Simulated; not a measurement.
# GeCl2: the cell at several levels of theory

How does the equilibrium cell of GeCl2 (2H monolayer) depend on the functional? It is relaxed with PBE, r2SCAN, PBEsol, LDA and HSE06. This is a trial cell built on a prototype, not taken from a measured structure, and it needn't be the compound's ground state.

The runs shown are made with an electronic-structure code. PAW datasets, plane waves, zero pressure. The structure was generated, not taken from experiment, and needn't be the ground state; spin polarisation is off.

### 1 The cell

The sheet's in-plane cell has a = 2.876 Å, b = 2.876 Å (γ = 120.0°), and its outermost atoms lie 2.81 Å apart along the normal. Near Ge stand 6 Cl at 2.17 Å; near Cl stand 3 Ge at 2.17 Å.

Structure file:

```
Ge Cl
1.0
     2.87611    0.00000    0.00000
    -1.43806    2.49079    0.00000
     0.00000    0.00000   18.00000
Ge Cl
1 2
Direct
  0.33333 0.66667 0.50000
  0.66667 0.33333 0.57800
  0.66667 0.33333 0.42200
```
Two periodic directions, a and b.

### 2 Relaxation with PBE

Contents of input.yaml:

```yaml
crystal:
  lattice:
    - [2.87611185, 0.0, 0.0]
    - [-1.438055925, 2.4907859262, 0.0]
    - [0.0, 0.0, 18.0]
  atoms:
    - { symbol: Ge, position: [0.3333333333, 0.6666666667, 0.5] }
    - { symbol: Cl, position: [0.6666666667, 0.3333333333, 0.5780047833] }
    - { symbol: Cl, position: [0.6666666667, 0.3333333333, 0.4219952167] }
  periodic: [true, true, false]
kpoints:
  mp_grid: { grid: [12, 12, 1] }
hamiltonian:
  xc: pbe
scf:
  occupations: { method: fermi_dirac, width: 0.02 }
relax:
  f_tol: 0.005
  cell: {}
```

Output:

```text
Warning: crystal.periodic: the lattice vector that does not repeat stood 0.000° off the slab's normal, 18.000 Å along it as the deck builds it. The run solves the slab on a vector along the normal, 29.416 Å long, with every atom where it was (on the deck's vector they left 15.19 Å outside them, and the widest stretch free of ions among them is 1.40 Å). A fractional position that the run reports is one of the run's cell, which starts as this one, and not of the deck's: it goes into a deck with that cell's vectors. The slab on that cell runs as it stands in a deck that lists each atom with its symbol and moment, types crystal.periodic and leaves out crystal.checkpoint, crystal.saddle_side, crystal.structure_sha256, crystal.space_group, crystal.setting, crystal.reduce_to_primitive, crystal.supercell, crystal.defects and each atom's wyckoff. Where those keys changed the vectors of the plane, lay the indices of each lattice_plane and lattice_line anew on these rows. Along the normal they count this vector already. An outside_sphere can name other atoms there (type this run's as sites). In the order of the run's atom list the slab is: crystal.lattice: [[2.87611185, 0.0, 0.0], [-1.438055925, 2.4907859262, 0.0], [0.0, -0.0, 29.416344397600003]]; position: [0.3333333333, 0.6666666667, 0.30595236030532347]; position: [0.6666666667, 0.3333333333, 0.35368385543680403]; position: [0.6666666667, 0.3333333333, 0.2582208651738429];
crystal.periodic: the lattice vector that does not repeat stood 0.000° off the slab's normal, 18.000 Å along it as the deck builds it. The run solves the slab on a vector along the normal, 29.416 Å long, with every atom where it was (on the deck's vector they left 15.19 Å outside them, and the widest stretch free of ions among them is 1.40 Å). A fractional position that the run reports is one of the run's cell, which starts as this one, and not of the deck's: it goes into a deck with that cell's vectors. The slab on that cell runs as it stands in a deck that lists each atom with its symbol and moment, types crystal.periodic and leaves out crystal.checkpoint, crystal.saddle_side, crystal.structure_sha256, crystal.space_group, crystal.setting, crystal.reduce_to_primitive, crystal.supercell, crystal.defects and each atom's wyckoff. Where those keys changed the vectors of the plane, lay the indices of each lattice_plane and lattice_line anew on these rows. Along the normal they count this vector already. An outside_sphere can name other atoms there (type this run's as sites). In the order of the run's atom list the slab is: crystal.lattice: [[2.87611185, 0.0, 0.0], [-1.438055925, 2.4907859262, 0.0], [0.0, -0.0, 29.416344397600003]]; position: [0.3333333333, 0.6666666667, 0.30595236030532347]; position: [0.6666666667, 0.3333333333, 0.35368385543680403]; position: [0.6666666667, 0.3333333333, 0.2582208651738429];
Engine: dft, x86_64-unknown-linux-gnu
Pseudopotentials: kind: paw
Pseudopotential: Ge, paw, valence charge 14, recommended cutoff 420 eV (normal), Ge.paw
Pseudopotential: Cl, paw, valence charge 7, recommended cutoff 420 eV (normal), Cl.paw
Functional definition: PBE
  parameter kappa = 0.804
  parameter beta = 0.06672455060314922
  exchange = pbe_x(kappa = kappa, mu = beta*pi^2/3)
  correlation = pbe_c(beta = beta)
Crystal: 3 atoms, lattice volume = 210.732 Å³
Basis set: ecut = 420 eV, 4119 PW (Γ), exchange–correlation on 40×40×400 points (8 copies of the dense FFT grid, shifted against one another)
Bands: 18, of which v1, the nominal top of the filled ones, is band 14 counted from 1 (13 counted from 0)
Symmetry: 12 space group operations
Space group: P-6m2 (ITA 187), of the structure as read, at distance tolerance 6.0e-5 Å
k-points: 19 of 144 (time reversal used)
Non-local potential: Ge, projectors of the file, l = 0: 2, l = 1: 2, l = 2: 3, l = 3: 1
Non-local potential: Cl, projectors of the file, l = 0: 2, l = 1: 2, l = 2: 2
PAW form: soft (Blöchl's): semilocal exchange-correlation on the pseudo side does not see the compensation charge
PAW one-centre angular grid: Ge, 590 points (default); XC on 64 Gauss nodes
PAW one-centre angular grid: Cl, 110 points (default); XC on 64 Gauss nodes
Initial density: superposition of atomic densities (neutral atoms: chi_scale 0, normalization atom), corrected by the library's trained network
Initial wavefunctions: pseudopotential atomic-orbital guess
Functional: x = pbe(κ = 0.804, μ = 0.2195149727645171), c = pbe(β = 0.06672455060314922)
SCF iter   1: F=—  HF=-6448.928072 eV  |F-HF|=—  |Δ(HF+E_count)|=         —  Δρ=7.51e-3  dr2=4.91e-1  ethr=1.77e-3  ⟨swp⟩=14.7  Hψ=3339  notcnv=0
preconditioner: auto → LDOS  [insulator: Δε(μ)=0.336 eV  Ē_g=19.100 eV  σ=0.020 eV  W_gap=0.95  n_scr=18 (ndim 8)  ℏωp=13.5 eV  f_vac=0.783  D(μ)=0.66/eV (n_scr^D=6)  ε∞_Penn≈1.5  β→1.0]
SCF iter   2: F=—  HF=-6448.919268 eV  |F-HF|=—  |Δ(HF+E_count)|=   8.80e-3  Δρ=9.33e-3  dr2=3.80e-1  ethr=1.76e-3  ⟨swp⟩=5.2  Hψ=1061  notcnv=0
SCF iter   3: F=—  HF=-6448.817234 eV  |F-HF|=—  |Δ(HF+E_count)|=   1.02e-1  Δρ=1.55e-3  dr2=7.16e-3  ethr=1.36e-3  ⟨swp⟩=3.5  Hψ=1147  notcnv=0
SCF iter   4: F=—  HF=-6448.817701 eV  |F-HF|=—  |Δ(HF+E_count)|=   4.66e-4  Δρ=6.28e-4  dr2=8.28e-4  ethr=2.56e-5  ⟨swp⟩=4.9  Hψ=1038  notcnv=0  defer=1
SCF iter   5: F=—  HF=-6448.817319 eV  |F-HF|=—  |Δ(HF+E_count)|=   3.82e-4  Δρ=2.29e-4  dr2=1.56e-4  ethr=2.96e-6  ⟨swp⟩=3.4  Hψ=1061  notcnv=0  defer=1
SCF iter   6: F=—  HF=-6448.817280 eV  |F-HF|=—  |Δ(HF+E_count)|=   3.88e-5  Δρ=2.43e-5  dr2=2.03e-6  ethr=5.58e-7  ⟨swp⟩=3.6  Hψ=732  notcnv=0
SCF iter   7: F=—  HF=-6448.817246 eV  |F-HF|=—  |Δ(HF+E_count)|=   3.33e-5  Δρ=1.04e-5  dr2=1.81e-7  ethr=7.25e-9  ⟨swp⟩=3.2  Hψ=797  notcnv=0
SCF iter   8: F=-6448.817246 eV  HF=-6448.817246 eV  |F-HF|=2.36e-8  |Δ(HF+E_count)|=   3.46e-8  Δρ=3.17e-6  dr2=1.40e-8  ethr=3.57e-10  ⟨swp⟩=7.4  Hψ=1876  notcnv=0
SCF 1 converged in 8 iterations: F = -6448.817246 eV  dr2 = 1.40e-8
relax step   1: F+E_penalty+E_count = -6448.81724644 eV  Δ(F+E_penalty+E_count) = +0.000e0 eV  max|allowed force component| = 9.252e0 eV/Å  Δτ_max = 0.0000 Å  P = +47.487 N/m  Ω = 210.732 Å³  fix = [c, alpha, beta]  reactions: c +0.000 N/m  (8 SCF iters, dr2 threshold 1.00e-7 eV, accepted)
Crystal: 3 atoms, lattice volume = 219.001 Å³
Basis set: ecut = 420 eV, 4215 PW (Γ), exchange–correlation on 40×40×400 points (8 copies of the dense FFT grid, shifted against one another)
Initial density: handed on by an earlier stage of this run
Initial wavefunctions: those handed on with the density
iter 1 solved again at ethr=7.30e-4 eV; its pass at ethr=3.10e-3 eV (dr2=2.04e-1 eV) is discarded
SCF iter   1: F=—  HF=-6452.276525 eV  |F-HF|=—  |Δ(HF+E_count)|=         —  Δρ=6.75e-3  dr2=2.05e-1  ethr=7.30e-4  ⟨swp⟩=2.0  Hψ=3277  notcnv=0
preconditioner: auto → LDOS  [insulator: Δε(μ)=0.301 eV  Ē_g=18.625 eV  σ=0.020 eV  W_gap=0.85  n_scr=18 (ndim 8)  ℏωp=13.3 eV  f_vac=0.766  D(μ)=1.20/eV (n_scr^D=8)  ε∞_Penn≈1.5  β→1.0]
SCF iter   2: F=—  HF=-6452.256565 eV  |F-HF|=—  |Δ(HF+E_count)|=   2.00e-2  Δρ=4.29e-3  dr2=4.52e-2  ethr=7.30e-4  ⟨swp⟩=3.3  Hψ=631  notcnv=0
SCF iter   3: F=—  HF=-6452.245166 eV  |F-HF|=—  |Δ(HF+E_count)|=   1.14e-2  Δρ=1.44e-3  dr2=1.18e-2  ethr=1.61e-4  ⟨swp⟩=3.7  Hψ=926  notcnv=0
SCF iter   4: F=—  HF=-6452.243194 eV  |F-HF|=—  |Δ(HF+E_count)|=   1.97e-3  Δρ=5.08e-4  dr2=2.09e-3  ethr=4.20e-5  ⟨swp⟩=3.8  Hψ=751  notcnv=0
SCF iter   5: F=—  HF=-6452.242770 eV  |F-HF|=—  |Δ(HF+E_count)|=   4.23e-4  Δρ=2.45e-4  dr2=5.95e-5  ethr=7.47e-6  ⟨swp⟩=3.1  Hψ=768  notcnv=0
SCF iter   6: F=—  HF=-6452.242713 eV  |F-HF|=—  |Δ(HF+E_count)|=   5.74e-5  Δρ=3.20e-5  dr2=1.59e-6  ethr=2.13e-7  ⟨swp⟩=3.4  Hψ=904  notcnv=0
SCF iter   7: F=-6452.242713 eV  HF=-6452.242713 eV  |F-HF|=8.00e-8  |Δ(HF+E_count)|=   3.03e-7  Δρ=5.50e-6  dr2=7.98e-8  ethr=1.07e-9  ⟨swp⟩=7.9  Hψ=1973  notcnv=0
SCF 2 converged in 7 iterations: F = -6452.242713 eV  dr2 = 7.98e-8
relax step   2: F+E_penalty+E_count = -6452.24271336 eV  Δ(F+E_penalty+E_count) = -3.425e0 eV  max|allowed force component| = 4.874e0 eV/Å  Δτ_max = 0.1953 Å  P = +31.845 N/m  Ω = 219.001 Å³  energy of the carried Pulay correction = -3.495e-4 eV  fix = [c, alpha, beta]  reactions: c +0.000 N/m  (7 SCF iters, dr2 threshold 3.00e-7 eV, accepted)
Crystal: 3 atoms, lattice volume = 240.431 Å³
Basis set: ecut = 420 eV, 4659 PW (Γ), exchange–correlation on 40×40×400 points (8 copies of the dense FFT grid, shifted against one another)
iter 1 solved again at ethr=1.18e-3 eV; its pass at ethr=3.10e-3 eV (dr2=3.30e-1 eV) is discarded
SCF iter   1: F=—  HF=-6454.371951 eV  |F-HF|=—  |Δ(HF+E_count)|=         —  Δρ=5.94e-3  dr2=3.31e-1  ethr=1.18e-3  ⟨swp⟩=1.3  Hψ=3057  notcnv=0
preconditioner: auto → none  [insulator: Δε(μ)=0.601 eV  Ē_g=17.873 eV  σ=0.020 eV  W_gap=1.00  n_scr=16 (ndim 8)  ℏωp=12.7 eV  f_vac=0.756  D(μ)=0.00/eV (n_scr^D=0)  ε∞_Penn≈1.5]
SCF iter   2: F=—  HF=-6454.404639 eV  |F-HF|=—  |Δ(HF+E_count)|=   3.27e-2  Δρ=6.24e-3  dr2=4.76e-1  ethr=1.18e-3  ⟨swp⟩=4.4  Hψ=1226  notcnv=0
SCF iter   3: F=—  HF=-6454.308027 eV  |F-HF|=—  |Δ(HF+E_count)|=   9.66e-2  Δρ=1.78e-3  dr2=9.35e-3  ethr=1.18e-3  ⟨swp⟩=3.1  Hψ=694  notcnv=0
SCF iter   4: F=—  HF=-6454.308247 eV  |F-HF|=—  |Δ(HF+E_count)|=   2.20e-4  Δρ=3.79e-4  dr2=2.54e-4  ethr=3.34e-5  ⟨swp⟩=3.7  Hψ=840  notcnv=0
SCF iter   5: F=—  HF=-6454.308199 eV  |F-HF|=—  |Δ(HF+E_count)|=   4.81e-5  Δρ=1.54e-4  dr2=2.94e-5  ethr=9.05e-7  ⟨swp⟩=3.1  Hψ=720  notcnv=0
SCF iter   6: F=—  HF=-6454.308214 eV  |F-HF|=—  |Δ(HF+E_count)|=   1.48e-5  Δρ=3.26e-5  dr2=2.19e-6  ethr=1.05e-7  ⟨swp⟩=2.9  Hψ=718  notcnv=0
SCF iter   7: F=—  HF=-6454.308213 eV  |F-HF|=—  |Δ(HF+E_count)|=   1.28e-6  Δρ=1.27e-5  dr2=4.49e-7  ethr=1.07e-9  ⟨swp⟩=7.2  Hψ=1804  notcnv=0
SCF iter   8: F=-6454.308212 eV  HF=-6454.308212 eV  |F-HF|=7.38e-9  |Δ(HF+E_count)|=   1.44e-7  Δρ=2.72e-6  dr2=1.40e-8  ethr=1.07e-9  ⟨swp⟩=5.3  Hψ=1263  notcnv=0
SCF 3 converged in 8 iterations: F = -6454.308212 eV  dr2 = 1.40e-8
relax step   3: F+E_penalty+E_count = -6454.30821249 eV  Δ(F+E_penalty+E_count) = -2.065e0 eV  max|allowed force component| = 1.536e0 eV/Å  Δτ_max = 0.1588 Å  P = +17.424 N/m  Ω = 240.431 Å³  energy of the carried Pulay correction = -1.196e-3 eV  fix = [c, alpha, beta]  reactions: c +0.000 N/m  (8 SCF iters, dr2 threshold 3.00e-7 eV, accepted)
[... from here on, the SCF cycles and remarks between the steps are left out ...]
relax step   4: F+E_penalty+E_count = -6455.04336780 eV  Δ(F+E_penalty+E_count) = -7.352e-1 eV  max|allowed force component| = 5.419e-1 eV/Å  Δτ_max = 0.0378 Å  P = +10.377 N/m  Ω = 263.098 Å³  energy of the carried Pulay correction = -2.009e-3 eV  fix = [c, alpha, beta]  reactions: c +0.000 N/m  (8 SCF iters, dr2 threshold 3.00e-7 eV, accepted)
relax step   5: F+E_penalty+E_count = -6455.43802632 eV  Δ(F+E_penalty+E_count) = -3.947e-1 eV  max|allowed force component| = 4.412e-2 eV/Å  Δτ_max = 0.0016 Å  P = +5.477 N/m  Ω = 286.795 Å³  energy of the carried Pulay correction = -2.780e-3 eV  fix = [c, alpha, beta]  reactions: c +0.000 N/m  (6 SCF iters, dr2 threshold 3.00e-7 eV, accepted)
relax step   6: F+E_penalty+E_count = -6455.62422222 eV  Δ(F+E_penalty+E_count) = -1.862e-1 eV  max|allowed force component| = 1.061e-1 eV/Å  Δτ_max = 0.0370 Å  P = +1.492 N/m  Ω = 311.780 Å³  energy of the carried Pulay correction = -3.520e-3 eV  fix = [c, alpha, beta]  reactions: c +0.000 N/m  (6 SCF iters, dr2 threshold 3.00e-7 eV, accepted)
relax step   7: F+E_penalty+E_count = -6455.64526241 eV  Δ(F+E_penalty+E_count) = -2.104e-2 eV  max|allowed force component| = 6.224e-2 eV/Å  Δτ_max = 0.0338 Å  P = -0.326 N/m  Ω = 324.282 Å³  energy of the carried Pulay correction = -3.865e-3 eV  fix = [c, alpha, beta]  reactions: c -0.000 N/m  (6 SCF iters, dr2 threshold 3.00e-7 eV, accepted)
relax step   8: F+E_penalty+E_count = -6455.64607843 eV  Δ(F+E_penalty+E_count) = -8.160e-4 eV  max|allowed force component| = 1.767e-2 eV/Å  Δτ_max = 0.0037 Å  P = -0.035 N/m  Ω = 323.008 Å³  energy of the carried Pulay correction = -3.831e-3 eV  fix = [c, alpha, beta]  reactions: c -0.000 N/m  (5 SCF iters, dr2 threshold 2.42e-7 eV, accepted)
relax step   9: F+E_penalty+E_count = -6455.64612279 eV  Δ(F+E_penalty+E_count) = -4.436e-5 eV  max|allowed force component| = 4.648e-4 eV/Å  Δτ_max = 0.0026 Å  P = -0.000 N/m  Ω = 323.022 Å³  energy of the carried Pulay correction = -3.831e-3 eV  fix = [c, alpha, beta]  reactions: c -0.000 N/m  (5 SCF iters, dr2 threshold 1.95e-8 eV, accepted)
relax step  10: F+E_penalty+E_count = -6455.81657981 eV  Δ(F+E_penalty+E_count) = -1.705e-1 eV  max|allowed force component| = 2.061e-3 eV/Å  Δτ_max = 0.0000 Å  P = +2.884 N/m  Ω = 323.022 Å³  fix = [c, alpha, beta]  reactions: c +0.000 N/m  stress off target by 2.88e0 N/m on what of the cell is left free  SCF on the basis re-selected at this cell (its energy is not comparable with the rows above)  (10 SCF iters)
relax step  11: F+E_penalty+E_count = -6455.90009425 eV  Δ(F+E_penalty+E_count) = -8.351e-2 eV  max|allowed force component| = 1.073e-2 eV/Å  Δτ_max = 0.0382 Å  P = +1.606 N/m  Ω = 340.838 Å³  energy of the carried Pulay correction = -3.466e-4 eV  fix = [c, alpha, beta]  reactions: c +0.000 N/m  (6 SCF iters, dr2 threshold 3.00e-7 eV, accepted)
relax step  12: F+E_penalty+E_count = -6455.94019857 eV  Δ(F+E_penalty+E_count) = -4.010e-2 eV  max|allowed force component| = 3.232e-2 eV/Å  Δτ_max = 0.0466 Å  P = +0.113 N/m  Ω = 364.750 Å³  energy of the carried Pulay correction = -1.081e-3 eV  fix = [c, alpha, beta]  reactions: c +0.000 N/m  (6 SCF iters, dr2 threshold 3.00e-7 eV, accepted)
relax step  13: F+E_penalty+E_count = -6455.94039590 eV  Δ(F+E_penalty+E_count) = -1.973e-4 eV  max|allowed force component| = 2.497e-3 eV/Å  Δτ_max = 0.0029 Å  P = +0.009 N/m  Ω = 365.717 Å³  energy of the carried Pulay correction = -1.110e-3 eV  fix = [c, alpha, beta]  reactions: c +0.000 N/m  (5 SCF iters, dr2 threshold 6.53e-8 eV, accepted)
Basis set: ecut = 420 eV, 7167 PW (Γ), exchange–correlation on 54×54×400 points (8 copies of the dense FFT grid, shifted against one another)
iter 1 solved again at ethr=2.45e-6 eV; its pass at ethr=3.10e-3 eV (dr2=6.87e-4 eV) is discarded
SCF iter   1: F=—  HF=-6455.903447 eV  |F-HF|=—  |Δ(HF+E_count)|=         —  Δρ=7.42e-4  dr2=7.47e-5  ethr=2.45e-6  ⟨swp⟩=3.9  Hψ=3860  notcnv=0
preconditioner: auto → none  [insulator: Δε(μ)=3.011 eV  Ē_g=10.167 eV  σ=0.020 eV  W_gap=1.00  n_scr=16 (ndim 8)  ℏωp=8.2 eV  f_vac=0.770  D(μ)=0.00/eV (n_scr^D=0)  ε∞_Penn≈1.7]
SCF iter   2: F=—  HF=-6455.929825 eV  |F-HF|=—  |Δ(HF+E_count)|=   2.64e-2  Δρ=3.75e-4  dr2=5.66e-5  ethr=2.67e-7  ⟨swp⟩=3.0  Hψ=753  notcnv=0
SCF iter   3: F=—  HF=-6455.935647 eV  |F-HF|=—  |Δ(HF+E_count)|=   5.82e-3  Δρ=2.51e-4  dr2=6.74e-6  ethr=2.02e-7  ⟨swp⟩=2.2  Hψ=565  notcnv=0
SCF iter   4: F=—  HF=-6455.941025 eV  |F-HF|=—  |Δ(HF+E_count)|=   5.38e-3  Δρ=7.02e-5  dr2=6.33e-7  ethr=2.41e-8  ⟨swp⟩=3.3  Hψ=795  notcnv=0
SCF iter   5: F=—  HF=-6455.941641 eV  |F-HF|=—  |Δ(HF+E_count)|=   6.15e-4  Δρ=6.44e-6  dr2=3.14e-8  ethr=2.26e-9  ⟨swp⟩=3.2  Hψ=775  notcnv=0
SCF iter   6: F=—  HF=-6455.941655 eV  |F-HF|=—  |Δ(HF+E_count)|=   1.46e-5  Δρ=7.61e-7  dr2=1.34e-9  ethr=1.12e-10  ⟨swp⟩=3.8  Hψ=780  notcnv=0
SCF iter   7: F=—  HF=-6455.941656 eV  |F-HF|=—  |Δ(HF+E_count)|=   2.96e-7  Δρ=1.22e-7  dr2=6.72e-11  ethr=4.79e-12  ⟨swp⟩=2.5  Hψ=646  notcnv=0
SCF iter   8: F=-6455.941656 eV  HF=-6455.941656 eV  |F-HF|=2.15e-10  |Δ(HF+E_count)|=   3.45e-9  Δρ=2.83e-8  dr2=1.44e-11  ethr=1.00e-12  ⟨swp⟩=13.2  Hψ=2423  notcnv=0
SCF 14 converged in 8 iterations: F = -6455.941656 eV  dr2 = 1.44e-11
relax step  14: F+E_penalty+E_count = -6455.94165555 eV  Δ(F+E_penalty+E_count) = -1.260e-3 eV  max|allowed force component| = 2.300e-3 eV/Å  Δτ_max = 0.0000 Å  P = +0.030 N/m  Ω = 365.717 Å³  fix = [c, alpha, beta]  reactions: c +0.000 N/m  stress off target by 2.97e-2 N/m on what of the cell is left free  SCF on the basis re-selected at this cell (its energy is not comparable with the rows above)  (8 SCF iters)
basis re-selected at this cell: Δ(F+E_penalty+E_count) = -1.260e-3 eV, ΔP = +0.020 N/m vs the last step (what re-selecting the basis moved, of the pressure what is left beyond the Pulay correction that the steps carried, after the strain that the cell walked since its last selection, with what the two solves' SCF thresholds leave and, on support functions, any second-order correction that the steps lacked; it is no measure of the basis error at this ecutwfc). The dense FFT grid was sized anew with the basis: this SCF ran on 27×27×200 points, the steps before it on 24×24×200, so part of this shift can come from that change (see relax.cell in the input reference). This SCF's stress stands 2.97e-2 N/m from its target on what of the cell is left free (relax.cell.stress_2d_tol is 5.00e-2 N/m) and its largest allowed force component is 2.30e-3 eV/Å (relax.f_tol is 5.00e-3 eV/Å): within both
SCF converged after 8 iterations
Free energy (F): -6455.941656 eV
Harris-Foulkes:  -6455.941656 eV  (|F-HF|=2.15e-10)
Internal energy: -6455.941656 eV  (E = F + TS)
E sigma→0 (E₀):  -6455.941656 eV
Fermi energy:    -5.869987 eV
--- Per-component energies (eV) ---
  E_band       = -535.524943
  E_kinetic    = 428.030392
  E_local      = -36701.104528  (includes V_loc(G=0)·N_el)
  E_nonlocal   = 468.237467
  E_hartree    = 17933.152369
  E_xc         = -288.118908
  E_vxc        = -305.908306  (∫ρ·V_xc dr)
  E_paw        = -3329.862339  (= ΣΔE_a)
  E_vpaw       = -291.084794  (= ΣTr[D̂ρ^β])
  E_aug_tail   = 0.000475  (compensation charges beyond the density's cutoff)
  E_ewald      = 15033.723416
  E_smearing   = -0.000000  (= −TS)
  E_closure    = -0.000000  (closes the sum)
  Σ components = -6455.941656   (vs F -6455.941656, Δ=0.00e0)
--- Forces (eV/Å), atoms counted from 1 ---
  atom   1  Ge     0.00000000     0.00000000     0.00000000
  atom   2  Cl     0.00000000    -0.00000000     0.00229970
  atom   3  Cl     0.00000000    -0.00000000    -0.00229970
  max |Σ_I F_I| component: 2.04e-16 eV/Å
--- 2D stress c σ (N/m, compression-positive) ---
        0.029713       0.000000       0.000000
        0.000000       0.029713       0.000000
        0.000000       0.000000       0.000000
  P = ½ c Tr σ = 0.0297 N/m
--- Band table (eV; the first three rows and the last of 19) ---
  k-point 0: bands = ["-31.2935", "-31.2935", "-31.2700", "-31.2690", "-31.2690", "-21.7227", "-21.0978", "-14.0173", "-8.9497", "-8.8626", "-8.8626", "-8.3435", "-8.3435", "-7.9594", "-3.9389", "-3.0711", "-3.0711", "-0.4741"]
  k-point 1: bands = ["-31.2937", "-31.2930", "-31.2697", "-31.2695", "-31.2691", "-21.6891", "-21.0761", "-14.0188", "-9.2116", "-8.9663", "-8.9221", "-8.5034", "-8.3711", "-7.7170", "-3.7351", "-3.2673", "-3.0245", "-0.3692"]
  k-point 2: bands = ["-31.2940", "-31.2914", "-31.2707", "-31.2693", "-31.2688", "-21.5949", "-21.0157", "-14.0338", "-9.7800", "-9.2115", "-9.0766", "-8.6633", "-8.4449", "-7.4733", "-3.6465", "-3.2973", "-2.9192", "-0.1264"]
  k-point 18: bands = ["-31.2910", "-31.2881", "-31.2749", "-31.2720", "-31.2648", "-21.0837", "-20.7069", "-14.2438", "-10.8619", "-10.4651", "-10.3329", "-9.5239", "-8.3025", "-7.4902", "-4.3568", "-2.3766", "-2.2166", "2.0637"]
--- Relaxed structure (12 steps of the walk, 12 accepted, 2 SCFs on fresh bases) ---
  F+E_penalty+E_count = -6455.94165555 eV   max|allowed force component| = 2.300e-3 eV/Å   (the final SCF, on the basis selected at the relaxed cell)
  cell:  # Å, volume = 365.7170 Å³
    - [3.788897948607412, 3.7233107969991e-34, 0.0]
    - [-1.894448974303706, 3.281281875840765, 0.0]
    - [0.0, 0.0, 29.416344397600003]
  atoms:
    - { symbol: Ge, position: [0.33333333333333337, 0.6666666666666667, 0.30595236030532347] }
    - { symbol: Cl, position: [0.6666666666666666, 0.33333333333333337, 0.36165228982208847] }
    - { symbol: Cl, position: [0.6666666666666666, 0.33333333333333337, 0.25025243078855847] }
```

Run time: 50 s. Hardware: 1 × NVIDIA H100 80GB HBM3 with 2 threads of AMD EPYC 7R13 (Zen 3), shared host; peak host memory 1.1 GiB.

The path of the relaxation:

```
step  energy change (meV/atom)  largest force (eV/Å)  area (Å²/atom)
   1                       0.0                9.2522           2.388
   2                   -1141.8                4.8741           2.482
   3                   -1830.3                1.5356           2.724
   4                   -2075.4                0.5419           2.981
   5                   -2206.9                0.0441           3.250
   6                   -2269.0                0.1061           3.533
   7                   -2276.0                0.0622           3.675
   8                   -2276.3                0.0177           3.660
   9                   -2276.3                0.0005           3.660
  10                   -2333.1                0.0021           3.660
  11                   -2360.9                0.0107           3.862
  12                   -2374.3                0.0323           4.133
  13                   -2374.4                0.0025           4.144
  14                   -2374.8                0.0023           4.144
```

The table lists every geometry solved, with passes on a fresh basis, whose energies don't compare exactly with the rows above.

|  | before | after | change |
| --- | --- | --- | --- |
| a (Å) | 2.876 | 3.789 | +31.74 % |
| area (Å²/atom) | 2.388 | 4.144 | +73.55 % |
| shortest distance (Å) | 2.175 | 2.733 | +25.68 % |
| thickness (Å) | 2.808 | 3.277 | +0.469 Å |

(Part 1 of 3 ends here.)
